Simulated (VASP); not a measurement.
Crystal: NiS2.

```
Ni S
1.0
     1.71170    0.98825    5.17512
    -1.71170    0.98825    5.17512
     0.00000   -1.97650    5.17512
Ni S
1 2
Direct
  0.00000 0.00000 0.00000
  0.25200 0.25200 0.25200
  0.74800 0.74800 0.74800
```

The cell was built by a generator and needn't be a form met in nature.

Base run:

```yaml
Program: VASP 6.6.1
Functional: PBEsol
Potentials_or_basis: VASP PAW PBE potentials, release 64 (Ni, S)
Cutoff: 520 eV
k_mesh: 6 × 6 × 6
Occupations: gaussian, width 0.05 eV
Spin: collinear spin, ferromagnetic start
Starting_moments: "[1.0, 0.0, 0.0] μB"
Fixed_moment: 2 μB
Hubbard_terms: Ni d U = 6 eV
```

Its results: pressure -7.0 GPa; net moment 2.00 μB per cell; site moments Ni +1.24; S +0.24 μB; largest force 0.385 eV/Å.

The run is repeated on the same cell with these changes: fixed moment from 2 μB to none. What comes out?

Pressure -11.0 GPa; net moment 0.31 μB per cell; site moments Ni +0.87; S -0.20 μB; largest force 1.078 eV/Å.

Caveats: the PAW data sets were made with another functional, which shifts forces and pressure a little; the total moment is fixed, so each spin has its own Fermi level (some runs); a cell with one magnetic atom can't hold antiferromagnetic order, which such compounds often take (some runs).

Run times: of two timed runs behind this (PBEsol+U single point; inputs of 3 atoms), the shorter took 1.8 min of wall time and the longer 1.9 min, on one MPI rank of Intel Xeon Platinum 8488C (Sapphire Rapids). Launch command: `mpirun -np 1 vasp_std > vasp.out`. The hosts were shared with other jobs.
